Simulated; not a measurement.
The system is GePd.

```
Ge Pd
1.0
     3.17167    0.00000    0.00000
     0.00000    3.17167    0.00000
     0.00000    0.00000    3.17167
Ge Pd
1 1
Cartesian
  0.0000 0.0000 0.0000
  1.5858 1.5858 1.5858
```

The cell was built by a generator and needn't be a form met in nature.

Base run:

```yaml
Program: an electronic-structure code
Functional: r2SCAN
Potentials_or_basis: built-in PAW
Cutoff: "500 eV (not typed: the program's choice for these potentials)"
k_mesh: 8 × 8 × 8
Occupations: fermi-dirac, width 0.05 eV
Spin: no spin polarisation
Hubbard_terms: Pd d U = 2 eV
```

Its results: band gap on the k mesh none (metal or under the smearing width); pressure -3.0 GPa.

Question: The run is repeated on the same cell with these changes: hubbard terms from Pd d U = 2 eV to Pd d U = 8 eV. What comes out?

Answer: Band gap on the k mesh none (metal or under the smearing width); pressure 0.3 GPa.

Caveats: U without spin polarisation on a metal has little footing; the PAW data sets come from PBE, with cores solved anew for the run's functional, which leaves a small shift of forces and pressure; the U is typed as a test and isn't derived for this compound; the density of states is complete only up to the lowest level of the last band computed.

Cost: of two timed runs behind this (inputs of 2 atoms), the shorter needed 4.8 s of wall time and the longer 5.1 s, on 2 threads of Intel Xeon Platinum 8259CL (Skylake/Cascade Lake). Launch command: `dft run input.yaml --threads 2 --pin off --max-ram 5632MiB --backend cpu --events-out ev --progress --plain --runs-dir out`. The hosts were shared, so the times are rough. The program was a development build.
